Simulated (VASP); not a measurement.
# Rh (Im-3m) in VASP: settings compared

One crystal, Rh, is run at these levels: PBE, r2SCAN; tasks: single point, relaxation of cell and atoms.

Program: VASP 6.6.1. These are calculated values, not measurements. Logs are shortened: lines on timing, memory, paths and dates and some standing lists are left out, and cuts for length are marked.

### 1 The structure

Symmetry: Im-3m, No. 229, cubic system. The conventional cell has a = 3.070 Å, b = 3.070 Å, c = 3.070 Å, α = 90.00°, β = 90.00°, γ = 90.00°. Rh (site symmetry m-3m) has 8 Rh at 2.66 Å as nearest neighbours.

This isn't the form of Rh at room conditions, which is fcc.

### 2 Single point, PBE (cell and atoms relaxed from a first guess)

File INCAR:

```
SYSTEM = Rh
PREC = Accurate ; ENCUT = 520
EDIFF = 1E-6 ; ISMEAR = -1
SIGMA = 0.05 ; LREAL = .FALSE.
LASPH = .TRUE. ; NELM = 100
ALGO = Fast ; ISIF = 2
LWAVE = .FALSE. ; LCHARG = .FALSE.
GGA = PE ; NBANDS = 14
```

File KPOINTS:

```
Automatic mesh
0
G
  16 16 16
  0 0 0
```

File POSCAR:

```
Rh
1.0
   -1.5352276116      1.5352276116      1.5352276116
    1.5352276116     -1.5352276116      1.5352276116
    1.5352276116      1.5352276116     -1.5352276116
Rh
1
Direct
    0.0000000000      0.0000000000      0.0000000000
```

Potentials or basis: VASP PAW PBE potentials, release 64 (Rh_pv).

Launch:

```console
$ cat potpaw_PBE.64/Rh_pv/POTCAR > POTCAR
$ mpirun -np 1 vasp_std > vasp.out
```

OUTCAR:

```text
SYSTEM = Rh
   PREC = Accurate
   ENCUT = 520
   EDIFF = 1E-6
   ISMEAR = -1
   LREAL = .FALSE.
   LASPH = .TRUE.
   NELM = 100
   ISIF = 2
   GGA = PE

 ion  position               nearest neighbor table
   1  0.000  0.000  0.000-

  LATTYP: Found a body centered cubic cell.
 ALAT       =     3.0704552232

  Lattice vectors:

 A1 = (  -1.5352276116,   1.5352276116,   1.5352276116)
 A2 = (   1.5352276116,  -1.5352276116,   1.5352276116)
 A3 = (   1.5352276116,   1.5352276116,  -1.5352276116)

Analysis of symmetry for initial positions (statically):
=====================================================================
 Subroutine PRICEL returns:
 Original cell was already a primitive cell.

 Routine SETGRP: Setting up the symmetry group for a
 body centered cubic supercell.

 Subroutine GETGRP returns: Found 48 space group operations
 (whereof 48 operations were pure point group operations)
 out of a pool of 48 trial point group operations.

The static configuration has the point symmetry O_h .

Analysis of symmetry for dynamics (positions and initial velocities):
=====================================================================
 Subroutine PRICEL returns:
 Original cell was already a primitive cell.

 Routine SETGRP: Setting up the symmetry group for a
 body centered cubic supercell.

 Subroutine GETGRP returns: Found 48 space group operations
 (whereof 48 operations were pure point group operations)
 out of a pool of 48 trial point group operations.

The dynamic configuration has the point symmetry O_h .

 Subroutine INISYM returns: Found 48 space group operations
 (whereof 48 operations are pure point group operations),
 and found     1 'primitive' translations

----------------------------------------------------------------------------------------

                                     Primitive cell

  volume of cell :      14.4737

  direct lattice vectors                    reciprocal lattice vectors
    -1.535227612  1.535227612  1.535227612     0.000000000  0.325684606  0.325684606
     1.535227612 -1.535227612  1.535227612     0.325684606  0.000000000  0.325684606
     1.535227612  1.535227612 -1.535227612     0.325684606  0.325684606  0.000000000

  length of vectors
     2.659092224  2.659092224  2.659092224     0.460587587  0.460587587  0.460587587

  position of ions in fractional coordinates (direct lattice)
     0.000000000  0.000000000  0.000000000

  ion indices of the primitive-cell ions
   primitive index   ion index
                 1           1

----------------------------------------------------------------------------------------

 KPOINTS: Automatic mesh

Automatic generation of k-mesh.
 Grid dimensions read from file:
 generate k-points for:   16   16   16

 Generating k-lattice:

  Cartesian coordinates                     Fractional coordinates (reciprocal lattice)
     0.000000000  0.020355288  0.020355288     0.062500000  0.000000000  0.000000000
     0.020355288  0.000000000  0.020355288     0.000000000  0.062500000  0.000000000
     0.020355288  0.020355288  0.000000000     0.000000000  0.000000000  0.062500000

  Length of vectors
     0.028786724  0.028786724  0.028786724

  Shift w.r.t. Gamma in fractional coordinates (k-lattice)
     0.000000000  0.000000000  0.000000000

 Subroutine IBZKPT returns following result:
 ===========================================

 Found    145 irreducible k-points:

 Following reciprocal coordinates:
            Coordinates               Weight
  0.000000  0.000000  0.000000      1.000000
  0.062500  0.000000  0.000000     12.000000
  0.125000  0.000000  0.000000     12.000000
  0.187500  0.000000  0.000000     12.000000
  0.250000  0.000000  0.000000     12.000000
  0.312500  0.000000  0.000000     12.000000
[... 16 lines left out ...]
  0.187500  0.187500  0.000000     24.000000
  0.250000  0.187500 -0.000000     48.000000
 [... further k-points ...]
   k-points           NKPTS =    145   k-points in BZ     NKDIM =    145   number of bands    NBANDS=     14
   number of dos      NEDOS =    301   number of ions     NIONS =      1
   total plane-waves  NPLWV =   8000
   dimension x,y,z NGX =    20 NGY =   20 NGZ =   20
   dimension x,y,z NGXF=    40 NGYF=   40 NGZF=   40
   ions per type =               1
   NGX,Y,Z   is equivalent  to a cutoff of  12.50, 12.50, 12.50 a.u.
   NGXF,Y,Z  is equivalent  to a cutoff of  25.01, 25.01, 25.01 a.u.
 SYSTEM =  Rh
   PREC   = accura    normal or accurate (medium, high low for compatibility)
   ISTART =      0    job   : 0-new  1-cont  2-samecut
   ICHARG =      2    charge: 1-file 2-atom 10-const
   ISPIN  =      1    spin polarized calculation?
   LNONCOLLINEAR =      F non collinear calculations
   LSORBIT =      F    spin-orbit coupling
   LASPH  =      T    aspherical Exc in radial PAW
   ENCUT  =  520.0 eV  38.22 Ry    6.18 a.u.   4.94  4.94  4.94*2*pi/ulx,y,z
   NELM   =    100;   NELMIN=  2; NELMDL= -5     # of ELM steps
   EDIFF  = 0.1E-05   stopping-criterion for ELM
   LREAL  =      F    real-space projection
   EDIFFG = 0.1E-04   stopping-criterion for IOM
   NSW    =      0    number of steps for IOM
   IBRION =     -1    ionic relax: 0-MD 1-quasi-New 2-CG
   NFREE  =      0    steps in history (QN), initial steepest desc. (CG)
   ISIF   =      2    stress and relaxation
   ISYM   =      2    0-nonsym 1-usesym 2-fastsym
   POTIM  = 0.5000    time-step for ionic-motion
   TEBEG  =    0.0;   TEEND  =   0.0 temperature during run
   PSTRESS=    0.0 pullay stress
   NELECT =      15.0000    total number of electrons
   NUPDOWN=      -1.0000    fix difference up-down
   EMIN   =  10.00;   EMAX   =-10.00  energy-range for DOS
   EFERMI =   0.00;   METHOD = LEGACY
   ISMEAR =    -1;   SIGMA  =   0.05  broadening in eV -4-tet -1-fermi 0-gaus
   EFERMI_NEDOS =   21; number of points for ismear=-14 and -15
   IALGO  =     68    algorithm
   IMIX   =      4    mixing-type and parameters
     AMIX     =   0.40;   BMIX     =  1.00
     AMIX_MAG =   1.60;   BMIX_MAG =  1.00
  volume/ion in A,a.u.               =      14.47        97.67
  Fermi-wavevector in a.u.,A,eV,Ry     =   1.656707  3.130723 37.343631  2.744679
  Thomas-Fermi vector in A             =   2.744586
   LORBIT       =      0    0 simple, 1 ext, 2 COOP (PROOUT), +10 PAW based schemes
   GGA     = PE    functional components
   LHFCALC =     F    Hartree Fock is set to
   AEXX    =    0.0000 exact exchange contribution
   IVDW    =     0    specifies the selected vdW correction
   LEPSILON=     F    determine dielectric tensor
   LRPA    =     F    only Hartree local field effects (RPA)
 non-spin polarized calculation
 RMM-DIIS sequential band-by-band and
  energy-cutoff  :      520.00
  volume of cell :       14.47
 maximum number of plane-waves:       402
   NGX =  9   NGY =  9   NGZ =  9

 number of electron      15.0000005 magnetization

 Free energy of the ion-electron system (eV)
  ---------------------------------------------------
  ext. energy  EPLUGINS =         0.00000000
  ---------------------------------------------------
  free energy    TOTEN  =        -6.91338863 eV

  energy without entropy =       -6.88998121  energy(sigma->0) =       -6.90168492

 E-fermi :  10.8130     XC(G=0): -13.6842

 val. band max:       10.8079057546   @ k =   0.2500   0.2500   0.0625
 cond. band min:      10.8160658013   @ k =  -0.4375   0.5000   0.3750
 fundamental gap:      0.0081600467
 Fermi energy:        10.8129811148

 k-point     1 :       0.0000    0.0000    0.0000
  band No.  band energies     occupation
      1     -35.1510      2.00000
      2     -35.1510      2.00000
      3     -35.1510      2.00000
      4       3.4108      2.00000
      5       8.0781      2.00000
      6       8.0781      2.00000
      7       8.0781      2.00000
      8      10.4023      1.99946
      9      10.4023      1.99946
     10      29.2603      0.00000
     11      29.2603      0.00000
     12      29.2603      0.00000
     13      31.9609      0.00000
     14      38.8675      0.00000

 k-point     2 :       0.0625    0.0000    0.0000
  band No.  band energies     occupation
      1     -35.1757      2.00000
      2     -35.1592      2.00000
      3     -35.1510      2.00000
      4       3.5695      2.00000
      5       8.0153      2.00000
      6       8.0774      2.00000
      7       8.2025      2.00000
      8      10.3243      1.99989
      9      10.4066      1.99941
     10      29.3077      0.00000
     11      29.3183      0.00000
     12      29.4830      0.00000
     13      31.9608      0.00000
     14      37.5466      0.00000

 k-point     3 :       0.1250    0.0000    0.0000
  band No.  band energies     occupation
      1     -35.2455      2.00000
      2     -35.1825      2.00000
      3     -35.1509      2.00000
      4       4.0212      2.00000
      5       7.8410      2.00000
      6       8.0678      2.00000
      7       8.5675      2.00000
      8      10.1508      2.00000
      9      10.4222      1.99919
     10      29.2327      0.00000
     11      29.3544      0.00000
     12      30.1267      0.00000
     13      31.9602      0.00000
     14      36.0155      0.00000
[... 324 lines left out ...]
 k-point    23 :       0.1875    0.1875    0.0000
  band No.  band energies     occupation
      1     -35.5775      2.00000
      2     -35.3031      2.00000
      3     -35.1954      2.00000
      4       6.0924      2.00000
      5       7.3117      2.00000
      6       7.6879      2.00000
      7       9.8600      2.00000
      8      10.7349      1.65332
      9      11.7601      0.00000
     10      25.7016      0.00000
     11      26.1845      0.00000
     12      30.3107      0.00000
     13      31.9652      0.00000
     14      32.2761      0.00000

 k-point    24 :       0.2500    0.1875   -0.0000
  band No.  band energies     occupation
      1     -35.6413      2.00000
      2     -35.3560      2.00000
      3     -35.2034      2.00000
      4       6.1888      2.00000
      5       7.1115      2.00000
      6       8.1248      2.00000
      7       9.9929      2.00000
      8      10.8405      0.73200
      9      13.0753      0.00000
     10      23.6541      0.00000
     11      25.1502      0.00000
     12      29.1965      0.00000
     13      31.9636      0.00000
     14      33.0354      0.00000

 [... further k-points ...]
[... 5 lines left out ...]
  --------------------------------------------------------------------------------------
  -------------------------------------------------------------------------------------
  Total        0.0026440      0.0026440      0.0026440     -0.0000000     -0.0000000      0.0000000
  in kB        0.2926810      0.2926810      0.2926810     -0.0000000     -0.0000000      0.0000000
  external PRESSURE =       0.2926810 kB  Pullay stress =       0.0000000 kB

 VOLUME and BASIS-vectors are now :
 -----------------------------------------------------------------------------
  energy-cutoff  :      520.00
  volume of cell :       14.47
      direct lattice vectors                 reciprocal lattice vectors
    -1.535227612  1.535227612  1.535227612     0.000000000  0.325684606  0.325684606
     1.535227612 -1.535227612  1.535227612     0.325684606  0.000000000  0.325684606
     1.535227612  1.535227612 -1.535227612     0.325684606  0.325684606  0.000000000

 POSITION                                       TOTAL-FORCE (eV/Angst)
 -----------------------------------------------------------------------------------
      0.00000      0.00000      0.00000        -0.000000     -0.000000     -0.000000
 -----------------------------------------------------------------------------------
    total drift:                                0.000000     -0.000000      0.000000

  FREE ENERGIE OF THE ION-ELECTRON SYSTEM (eV)
  ---------------------------------------------------
  free  energy   TOTEN  =        -6.9133886269 eV

  energy  without entropy=       -6.8899812076  energy(sigma->0) =       -6.90168492
```

It took 11 s on 1 thread of Intel Xeon 6975P-C (Granite Rapids), shared host; peak memory 0.14 GiB.

What came out:

```
Free energy            : -6.9134 eV
Pressure               : 0.0 GPa
Band gap on the k mesh : none (metal or under the smearing width)
```

Levels at points of the mesh, in eV from the Fermi level:
```
           k point  band 4  band 5  band 6  band 7  band 8  band 9  band 10  band 11
(0.00, 0.00, 0.00)   -7.40   -2.73   -2.73   -2.73   -0.41   -0.41    18.45    18.45
(0.50, 0.00, 0.00)   -5.53   -4.17   -0.47   -0.09    1.37    1.53     9.02    14.57
(0.50, 0.50, 0.50)   -5.50   -5.50    1.05    1.05    1.05    9.34     9.34     9.34
```

### 3 Relaxation of cell and atoms, PBE (cell and atoms relaxed from a first guess)

File INCAR:

```
PREC = Accurate ; ENCUT = 600
EDIFF = 1E-6 ; ISMEAR = -1
SIGMA = 0.05 ; LREAL = False
LASPH = True ; NELM = 100
ALGO = Normal ; ISIF = 3
LWAVE = False ; LCHARG = False
GGA = PE ; IBRION = 2
NSW = 100 ; EDIFFG = -0.005
```

File KPOINTS:

```
regular mesh
0
Gamma
  16 16 16
```

File POSCAR:

```
Rh
1.0
   -1.4471667292      1.4471667292      1.4471667292
    1.4471667292     -1.4471667292      1.4471667292
    1.4471667292      1.4471667292     -1.4471667292
Rh
1
Direct
    0.0000000000      0.0000000000      0.0000000000
```

Potentials or basis: VASP PAW PBE potentials, release 64 (Rh_pv).

Launch:

```console
$ cat potpaw_PBE.64/Rh_pv/POTCAR > POTCAR
$ mpirun -np 1 vasp_std > vasp.out
```

Wall time 43 s (1 thread of Intel Xeon 6975P-C (Granite Rapids), shared host); peak memory 0.15 GiB.

Results (log left out):

```
Free energy                            : -6.9100 eV
Relaxed volume                         : 14.47 Å³/atom
Relaxed cell                           : a = 2.659 Å, b = 2.659 Å, c = 2.659 Å, α = 109.47°, β = 109.47°, γ = 109.47°
Space group after relaxing (to 0.05 Å) : Im-3m (No. 229)
Energy gained by relaxing              : 397.7 meV/atom
Ionic steps                            : 8
Pressure after relaxing                : 0.0 GPa
Band gap on the k mesh                 : none (metal or under the smearing width)
```

The path:
```tsv
step	energy change (eV)	largest force (eV/Å)	pressure (GPa)	volume (Å³)
1	0.0000	0.0000	64.87	12.12
2	0.9810	0.0000	-32.16	22.94
3	-0.3853	0.0000	-7.23	14.99
4	-0.3967	0.0000	-2.25	14.62
5	-0.3977	0.0000	0.11	14.47
6	-0.3976	0.0000	-0.67	14.52
7	-0.3975	0.0000	1.07	14.41
8	-0.3977	0.0000	0.03	14.47
```

Final structure:
```xyz
1
Lattice="-1.5352 1.5352 1.5352 1.5352 -1.5352 1.5352 1.5352 1.5352 -1.5352" Properties=species:S:1:pos:R:3 pbc="T T T"
Rh    0.0000    0.0000    0.0000
```

Levels at points of the mesh, in eV from the Fermi level:
| k point | band 5 | band 6 | band 7 | band 8 | band 9 | band 10 |
| --- | --- | --- | --- | --- | --- | --- |
| (0.00, 0.00, 0.00) | -2.74 | -2.74 | -2.74 | -0.41 | -0.41 | 18.45 |
| (0.50, 0.00, 0.00) | -4.17 | -0.47 | -0.09 | 1.37 | 1.53 | 9.02 |
| (0.50, 0.50, 0.50) | -5.50 | 1.05 | 1.05 | 1.05 | 9.34 | 9.34 |

Caveat: the volume moved by over 15 % at a fixed basis, so the end points are rough.

### 4 Single point, r2SCAN

File POSCAR:

```
Rh
1.0
   -1.5352276116      1.5352276116      1.5352276116
    1.5352276116     -1.5352276116      1.5352276116
    1.5352276116      1.5352276116     -1.5352276116
Rh
1
Direct
    0.0000000000      0.0000000000      0.0000000000
```

File INCAR.step1:

```
SYSTEM = Rh
PREC = Accurate ; ENCUT = 520
ISMEAR = -1 ; SIGMA = 0.05
LREAL = .False. ; LASPH = .True.
NELM = 100 ; NBANDS = 14
GGA = PE ; ALGO = Normal
EDIFF = 1E-4 ; LWAVE = .True.
LCHARG = .False.
```

File INCAR.step2:

```
SYSTEM = Rh
PREC = Accurate ; ENCUT = 520
EDIFF = 1E-6 ; ISMEAR = -1
SIGMA = 0.05 ; LREAL = .False.
LASPH = .True. ; NELM = 100
ALGO = Normal ; ISIF = 2
LWAVE = .False. ; LCHARG = .True.
METAGGA = R2SCAN ; LMIXTAU = .True.
LELF = .True. ; LVHAR = .True.
NBANDS = 14 ; ISTART = 1
```

File KPOINTS:

```
Automatic mesh
0
Gamma
  16 16 16
  0 0 0
```

Launch:

```console
$ cat potpaw_PBE.64/Rh_pv/POTCAR > POTCAR
$ cp INCAR.step1 INCAR
$ mpirun -np 1 vasp_std > vasp.out
$ cp INCAR.step2 INCAR
$ mpirun -np 1 vasp_std > vasp.out
```

It took 38 s on 1 thread of Intel Xeon 6975P-C (Granite Rapids), shared host; peak memory 0.14 GiB.

Results (log left out):

* Free energy: -23.7696 eV
* Pressure: -4.9 GPa
* Band gap on the k mesh: none (metal or under the smearing width)

Levels at points of the mesh, in eV from the Fermi level:
| k point | band 6 | band 7 | band 8 | band 9 | band 10 | band 11 |
| --- | --- | --- | --- | --- | --- | --- |
| (0.00, 0.00, 0.00) | -2.80 | -2.80 | -0.45 | -0.45 | 17.99 | 19.35 |
| (0.50, 0.00, 0.00) | -0.49 | -0.11 | 1.57 | 1.62 | 9.49 | 15.30 |
| (0.50, 0.50, 0.50) | 1.12 | 1.12 | 1.12 | 9.90 | 9.90 | 9.90 |

Caveat: the PAW data sets were made with another functional, which shifts forces and pressure a little.

(Part 1 of 2 ends here.)
